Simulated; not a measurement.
All numbers below come from DFT PBE, scalar-relativistic, plane waves, PAW. Settings: cutoff 420 eV, Γ-centred meshes spaced at most about 0.3 Å⁻¹, and about 0.25 Å⁻¹ or finer for metals (2π included), Gaussian smearing. No spin polarisation in the final relaxations.

All energies are static (0 K, no zero-point motion). All come from trial cells, and lower structures may exist.

Question: Which of these relaxed structures of HfNb2O2 is the lowest in energy?
A. Space group I4/mmm (No. 139), tetragonal, a = 3.368 Å, c = 13.469 Å. Hf has 8 Nb at 3.17 Å and 4 Hf at 3.37 Å; Nb has 4 O at 2.11 Å and 4 Hf at 3.17 Å; O has 4 Nb at 2.11 Å and 4 O at 2.38 Å.
B. Space group P-3m1 (No. 164), trigonal, a = 3.274 Å, c = 7.198 Å. Hf has 6 O at 2.18 Å and 6 Nb at 3.16 Å; Nb is surrounded by 3 O at 2.38 Å, 3 Nb at 2.84 Å and 3 Hf at 3.16 Å; O has 3 Hf at 2.18 Å and 3 Nb at 2.38 Å.
C. Space group I4/mmm (No. 139), tetragonal, a = 4.233 Å, c = 9.226 Å. Hf has 2 O at 2.19 Å and 8 Nb at 3.13 Å; Nb has 4 O at 2.12 Å, 4 Nb at 2.99 Å and 4 Hf at 3.13 Å; O is surrounded by 4 Nb at 2.12 Å and 1 Hf at 2.19 Å.
D. Space group Cmmm (No. 65), orthorhombic, a = 2.877 Å, b = 20.676 Å, c = 2.872 Å. Hf is surrounded by 2 Nb at 2.69 Å and 4 Hf at 2.87–2.88 Å; Nb has 4 O at 2.15 Å, 1 Hf at 2.69 Å and 4 Nb at 2.87–2.88 Å; O is surrounded by 4 Nb at 2.15 Å.

Answer: B. It has space group P-3m1 (No. 164); the next, A, with space group I4/mmm (No. 139), lies 0.34 eV/atom higher. Counting O atoms around Hf and Nb (those within 1.25 times the shortest such distance or 1.15 times the sum of covalent radii; the shortest distance is added where it is long for a bond), the lowest has Hf 6, Nb 3 and the next has Hf 8 from 3.8 Å, Nb 4.

For metals, differences of a few meV/atom aren't resolved. No dispersion correction is applied, so the spacing and binding between layers, chains or molecules are poorly described (Cmmm), and this can change margins and order among such cells. These runs have no spin–orbit coupling, which can matter for Hf. A magnetic state wasn't ruled out in cells without spin, among them P-3m1, I4/mmm at 15.3 Å³/atom, I4/mmm at 16.5 Å³/atom. Cells relaxed within their symmetry can be saddle points. Some candidate types were left out of the draw beforehand, so a known form may be missing.

Run times: 4 of the runs behind this (PBE cell relaxation; inputs of 5 atoms) took 1.8 to 14 min of wall time each, on one thread of Intel Xeon Platinum 8375C (Ice Lake). Launch command: `dft run input.yaml --threads 1 --pin off --max-ram 2560MiB --backend cpu --events-out ev --progress --plain --runs-dir out`. The hosts were shared, and the program was a development build.
